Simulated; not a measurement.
A strain series on SnSe (GeS-type puckered monolayer) with PBE; the unstrained cell is the r2SCAN minimum. The calculation is spin-unpolarised, and the structure need not be a phase that has been made.

Input of the unstrained run:
```yaml
crystal:
  lattice:
    - [4.6057085383, 0.0, 0.0]
    - [0.0, 4.1611549291, 0.0]
    - [0.0, 0.0, 28.9676653036]
  atoms:
    - { symbol: Sn, position: [0.0982841606, 0.0, 0.3782731326] }
    - { symbol: Se, position: [0.5017158394, 0.5, 0.3695633571] }
    - { symbol: Sn, position: [0.5982841606, 0.5, 0.277630607] }
    - { symbol: Se, position: [0.0017158394, 0.0, 0.2863403825] }
  periodic: [true, true, false]
kpoints:
  mp_grid: { grid: [6, 6, 1] }
  band_path:
    path:
      - [0.0, 0.0, 0.0]
      - [0.5, 0.0, 0.0]
      - [0.5, 0.5, 0.0]
      - [0.0, 0.5, 0.0]
      - [0.4, 0.0, 0.0]
      - [0.390625, 0.0, 0.0]
      - [0.0, 0.408854, 0.0]
    npoints: 1
hamiltonian:
  xc: pbe
scf:
  occupations: { method: fermi_dirac, width: 0.02 }
  n_extra_bands: 5
output:
  forces: true
  stress: true
  eigenvalues: true
  write_density: true
  write_potential: true
  elf: true
  volumetric_format: npy
```

Its main results, and the levels near the gap at the points of the path (eV from the Fermi energy, bands numbered from 0, names kept under strain):
```
Crystal: 4 atoms, lattice volume = 555.167 Å³
Basis set: ecut = 420 eV, 10795 PW (Γ)
Symmetry: 4 space group operations
Space group: Pmn21 (ITA 31)
k-points: 16 of 36 (time reversal used)
Free energy (F): -22988.121166 eV
Fermi energy:    -3.885440 eV
--- Forces (eV/Å), atoms counted from 1 ---
  atom   1  Sn    -0.14529      0.00000      0.15087
  atom   2  Se      0.14528      0.00000      0.21672
  atom   3  Sn    -0.14529      0.00000    -0.15087
  atom   4  Se      0.14528      0.00000    -0.21672
--- 2D stress c σ (N/m, compression-positive) ---
        0.500853       0.000000       0.000000
        0.000000       0.765345       0.000000
        0.000000       0.000000       0.000000
  P = ½ c Tr σ = 0.6331 N/m
```
```tsv
point	band_27	band_28	band_29	band_30	band_31	band_32
Γ	-2.235	-2.164	-0.817	0.861	2.332	2.781
X	-2.370	-0.997	-0.997	1.079	1.079	2.275
S	-3.788	-2.031	-2.031	2.571	2.571	3.792
Y	-2.478	-1.402	-1.402	0.821	0.821	1.802
(0.400,0,0)	-2.169	-1.433	-0.643	0.712	1.667	2.043
(0.391,0,0)	-2.157	-1.458	-0.640	0.713	1.713	2.005
(0,0.409,0)	-2.337	-1.516	-1.218	0.554	1.422	1.696
```

Another run changes these blocks:
```yaml
crystal:
  lattice:
    - [4.4214801967, 0.0, 0.0]
    - [0.0, 4.1611549291, 0.0]
    - [0.0, 0.0, 28.9676653036]
  atoms:
    - { symbol: Sn, position: [0.0875395764, 0.0, 0.3787512954] }
    - { symbol: Se, position: [0.5124604236, 0.5, 0.3696054098] }
    - { symbol: Sn, position: [0.5875395764, 0.5, 0.2771524442] }
    - { symbol: Se, position: [0.0124604236, 0.0, 0.2862983298] }
  periodic: [true, true, false]
kpoints:
  mp_grid: { grid: [6, 6, 1] }
  band_path:
    path:
      - [0.0, 0.0, 0.0]
      - [0.5, 0.0, 0.0]
      - [0.5, 0.5, 0.0]
      - [0.0, 0.5, 0.0]
      - [0.4, 0.0, 0.0]
      - [0.393229, 0.0, 0.0]
      - [0.0, 0.408854, 0.0]
    npoints: 1
```

```
Crystal: 4 atoms, lattice volume = 532.961 Å³
Basis set: ecut = 420 eV, 10383 PW (Γ)
Symmetry: 4 space group operations
Space group: Pmn21 (ITA 31)
k-points: 16 of 36 (time reversal used)
Free energy (F): -22988.112067 eV
Fermi energy:    -3.783453 eV
--- Forces (eV/Å), atoms counted from 1 ---
  atom   1  Sn    -0.13171      0.00000      0.15028
  atom   2  Se      0.13170      0.00000      0.22436
  atom   3  Sn    -0.13171      0.00000    -0.15028
  atom   4  Se      0.13170      0.00000    -0.22436
--- 2D stress c σ (N/m, compression-positive) ---
        1.270509       0.000000       0.000000
        0.000000       1.502931       0.000000
        0.000000       0.000000       0.000000
  P = ½ c Tr σ = 1.3867 N/m
```
```tsv
point	band_27	band_28	band_29	band_30	band_31	band_32
Γ	-2.371	-2.286	-0.775	0.703	2.539	3.032
X	-2.350	-0.965	-0.965	1.069	1.069	2.000
S	-3.938	-2.206	-2.206	2.635	2.635	4.029
Y	-2.435	-1.260	-1.260	0.851	0.851	1.694
(0.400,0,0)	-2.135	-1.421	-0.562	0.650	1.708	1.883
(0.393,0,0)	-2.127	-1.438	-0.559	0.651	1.727	1.890
(0,0.409,0)	-2.245	-1.501	-0.977	0.508	1.551	1.587
```

Problem. Which strain is this, and what did it do?

Solution. Uniaxial -4.0 % along x, other directions held, atoms relaxed again. PBE: the gap goes from 1.195 to 1.067 eV (-0.128 eV); the edges go from Γ–X (0.78) → Γ–Y (0.82) to Γ–X (0.79) → Γ–Y (0.82).

Another run changes these blocks:
```yaml
crystal:
  lattice:
    - [4.4675372821, 0.0, 0.0]
    - [0.0, 4.1611549291, 0.0]
    - [0.0, 0.0, 28.9676653036]
  atoms:
    - { symbol: Sn, position: [0.0906654443, 0.0, 0.3786927301] }
    - { symbol: Se, position: [0.5093345557, 0.5, 0.3695371967] }
    - { symbol: Sn, position: [0.5906654443, 0.5, 0.2772110095] }
    - { symbol: Se, position: [0.0093345557, 0.0, 0.2863665429] }
  periodic: [true, true, false]
output:
  forces: true
  stress: true
  eigenvalues: true
```

```
Crystal: 4 atoms, lattice volume = 538.512 Å³
Basis set: ecut = 420 eV, 10531 PW (Γ)
Symmetry: 4 space group operations
Space group: Pmn21 (ITA 31)
k-points: 16 of 36 (time reversal used)
Free energy (F): -22988.116994 eV
Fermi energy:    -3.799282 eV
--- Forces (eV/Å), atoms counted from 1 ---
  atom   1  Sn    -0.13948      0.00000      0.14863
  atom   2  Se      0.13947      0.00000      0.22368
  atom   3  Sn    -0.13948      0.00000    -0.14863
  atom   4  Se      0.13947      0.00000    -0.22368
--- 2D stress c σ (N/m, compression-positive) ---
        1.050668       0.000000       0.000000
        0.000000       1.297610       0.000000
        0.000000       0.000000       0.000000
  P = ½ c Tr σ = 1.1741 N/m
```
```tsv
point	band_27	band_28	band_29	band_30	band_31	band_32
Γ	-2.345	-2.261	-0.792	0.732	2.468	2.972
X	-2.368	-0.986	-0.986	1.065	1.065	2.067
S	-3.905	-2.170	-2.170	2.603	2.603	3.960
Y	-2.458	-1.315	-1.315	0.832	0.832	1.716
(0.400,0,0)	-2.156	-1.436	-0.595	0.659	1.694	1.949
(0.391,0,0)	-2.145	-1.460	-0.591	0.660	1.726	1.958
(0,0.409,0)	-2.280	-1.520	-1.058	0.510	1.508	1.610
```

Problem. Which strain is this, and what did it do?

Solution. Uniaxial -3.0 % along x, other directions held, atoms relaxed again. PBE: the gap goes from 1.195 to 1.101 eV (-0.094 eV).

Another run changes these blocks:
```yaml
crystal:
  lattice:
    - [4.5135943675, 0.0, 0.0]
    - [0.0, 4.1611549291, 0.0]
    - [0.0, 0.0, 28.9676653036]
  atoms:
    - { symbol: Sn, position: [0.0932843981, 0.0, 0.3785058526] }
    - { symbol: Se, position: [0.5067156019, 0.5, 0.3696024075] }
    - { symbol: Sn, position: [0.5932843981, 0.5, 0.277397887] }
    - { symbol: Se, position: [0.0067156019, 0.0, 0.2863013321] }
  periodic: [true, true, false]
kpoints:
  mp_grid: { grid: [6, 6, 1] }
  band_path:
    path:
      - [0.0, 0.0, 0.0]
      - [0.5, 0.0, 0.0]
      - [0.5, 0.5, 0.0]
      - [0.0, 0.5, 0.0]
      - [0.4, 0.0, 0.0]
      - [0.393229, 0.0, 0.0]
      - [0.0, 0.408854, 0.0]
    npoints: 1
```

```
Crystal: 4 atoms, lattice volume = 544.064 Å³
Basis set: ecut = 420 eV, 10647 PW (Γ)
Symmetry: 4 space group operations
Space group: Pmn21 (ITA 31)
k-points: 16 of 36 (time reversal used)
Free energy (F): -22988.120909 eV
Fermi energy:    -3.823625 eV
--- Forces (eV/Å), atoms counted from 1 ---
  atom   1  Sn    -0.14286      0.00000      0.14924
  atom   2  Se      0.14285      0.00000      0.22138
  atom   3  Sn    -0.14286      0.00000    -0.14924
  atom   4  Se      0.14285      0.00000    -0.22138
--- 2D stress c σ (N/m, compression-positive) ---
        0.846574       0.000000       0.000000
        0.000000       1.109899       0.000000
        0.000000       0.000000       0.000000
  P = ½ c Tr σ = 0.9782 N/m
```
```tsv
point	band_27	band_28	band_29	band_30	band_31	band_32
Γ	-2.317	-2.233	-0.810	0.774	2.415	2.909
X	-2.375	-0.990	-0.990	1.064	1.064	2.132
S	-3.870	-2.130	-2.130	2.587	2.587	3.906
Y	-2.474	-1.350	-1.350	0.819	0.819	1.736
(0.400,0,0)	-2.167	-1.438	-0.613	0.672	1.683	1.990
(0.393,0,0)	-2.158	-1.456	-0.610	0.672	1.713	1.969
(0,0.409,0)	-2.308	-1.525	-1.119	0.516	1.470	1.631
```

Problem. Which strain is this, and what did it do?

Solution. Uniaxial -2.0 % along x, other directions held, atoms relaxed again. PBE: the gap goes from 1.195 to 1.126 eV (-0.069 eV); the edges go from Γ–X (0.78) → Γ–Y (0.82) to Γ–X (0.79) → Γ–Y (0.82).

Uniaxial -1.0 % along x, other directions held. The input changes in these blocks:
```yaml
crystal:
  lattice:
    - [4.5596514529, 0.0, 0.0]
    - [0.0, 4.1611549291, 0.0]
    - [0.0, 0.0, 28.9676653036]
  atoms:
    - { symbol: Sn, position: [0.0957567789, 0.0, 0.3783413598] }
    - { symbol: Se, position: [0.5042432211, 0.5, 0.3696364566] }
    - { symbol: Sn, position: [0.5957567789, 0.5, 0.2775623798] }
    - { symbol: Se, position: [0.0042432211, 0.0, 0.286267283] }
  periodic: [true, true, false]
kpoints:
  mp_grid: { grid: [6, 6, 1] }
  band_path:
    path:
      - [0.0, 0.0, 0.0]
      - [0.5, 0.0, 0.0]
      - [0.5, 0.5, 0.0]
      - [0.0, 0.5, 0.0]
      - [0.4, 0.0, 0.0]
      - [0.393229, 0.0, 0.0]
      - [0.0, 0.408854, 0.0]
    npoints: 1
```

```
Crystal: 4 atoms, lattice volume = 549.616 Å³
Basis set: ecut = 420 eV, 10723 PW (Γ)
Symmetry: 4 space group operations
Space group: Pmn21 (ITA 31)
k-points: 16 of 36 (time reversal used)
Free energy (F): -22988.122465 eV
Fermi energy:    -3.855081 eV
--- Forces (eV/Å), atoms counted from 1 ---
  atom   1  Sn    -0.14410      0.00000      0.15063
  atom   2  Se      0.14409      0.00000      0.21890
  atom   3  Sn    -0.14410      0.00000    -0.15063
  atom   4  Se      0.14409      0.00000    -0.21890
--- 2D stress c σ (N/m, compression-positive) ---
        0.661205       0.000000       0.000000
        0.000000       0.932418       0.000000
        0.000000       0.000000       0.000000
  P = ½ c Tr σ = 0.7968 N/m
```
```tsv
point	band_27	band_28	band_29	band_30	band_31	band_32
Γ	-2.280	-2.199	-0.817	0.820	2.373	2.847
X	-2.373	-0.990	-0.990	1.071	1.071	2.203
S	-3.829	-2.082	-2.082	2.581	2.581	3.853
Y	-2.479	-1.375	-1.375	0.816	0.816	1.766
(0.400,0,0)	-2.169	-1.433	-0.626	0.692	1.676	2.014
(0.393,0,0)	-2.160	-1.452	-0.623	0.692	1.709	1.988
(0,0.409,0)	-2.325	-1.520	-1.168	0.532	1.443	1.660
```

PBE: the gap goes from 1.195 to 1.155 eV (-0.040 eV); the edges go from Γ–X (0.78) → Γ–Y (0.82) to Γ–X (0.79) → Γ–Y (0.82).

No spin-orbit coupling is included; it can move band edges with weight on the heavy atoms by tenths of an eV.

Cost: 5 timed runs behind this (PBE single point; inputs of 4 atoms) took 13 to 16 s of wall time each (median 15 s), on 2 threads of AMD EPYC 7R13 (Zen 3). Launch command: `dft run input.yaml --threads 2 --pin off --max-ram 29491MiB --backend cpu --events-out ev --progress --plain --runs-dir out`. The hosts were shared, so the times are rough. The program was a development build.
